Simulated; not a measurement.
## wurtzite-structured LuTe

Computed with an electronic-structure code (plane waves, PAW, 420 eV cutoff): PBE, scalar-relativistic, no spin polarisation, 8×8×6 k-mesh, Gaussian smearing of 0.05 eV; PAW files: the program's generated set soft_2.

```
CELL_PARAMETERS angstrom
4.25118 0.00000 0.00000
-2.12559 3.68163 0.00000
0.00000 0.00000 9.15176
ATOMIC_POSITIONS crystal
Lu 0.66667 0.33333 0.97319
Lu 0.33333 0.66667 0.47319
Te 0.66667 0.33333 0.65201
Te 0.33333 0.66667 0.15201
```

This is a trial structure; measured cells of the compound in the Crystallography Open Database are in space group Fm-3m (rock salt).

The cell above was scaled in volume, and shape and atoms were relaxed at each volume within its symmetry. Energies are counted from the cell above.

Cell and atoms are those of this level's equilibrium.

```
V (Å³/atom)  ΔE (meV/atom)  P (GPa)
      33.84           11.4      2.0
      34.38            5.8      1.4
      35.09            1.3      0.6
      35.81            0.0      0.0
      36.53            1.5     -0.6
      37.24            5.6     -1.2
      38.32           16.0     -1.9
      39.39           30.9     -2.5
```

(1) What do the points give for the equilibrium volume, the bulk modulus and its pressure derivative (third-order Birch–Murnaghan)?

Answer:

(1) V0 = 35.78 Å³/atom, B0 = 32 GPa, B0′ = 3.8.

B0·V0 = 31.8 GPa × 35.78 Å³ = 7.09 eV/atom sets the scale: near the minimum ΔE ≈ ½ B0 V0 x², with x = V/V0 − 1, and a pressure of 0.3 GPa squeezes the volume by about 1 %. At the ends of the curve: x = −5.4 % predicts 10.4 meV/atom and the run gives 11.4; x = +10.1 % predicts 36.1 meV/atom and the run gives 30.9. The curve is steeper than the parabola on the compressed side and flatter on the expanded side: the bulk modulus rises with pressure.

No spin–orbit coupling, a notable omission for heavy elements. The run is a metal.

Wall times with 4 atoms in the input, where recorded: PBE fixed-volume relaxation (7 runs), 53 to 77 s each; PBE single point, 1.8 min. They ran on 2 threads of Arm Neoverse V2. Launch command: `dft run input.yaml --threads 2 --pin off --max-ram 2662MiB --backend cpu --events-out ev --progress --plain --runs-dir out`. This isn't a like-for-like benchmark. The hosts were shared with other jobs. The program was a development build.
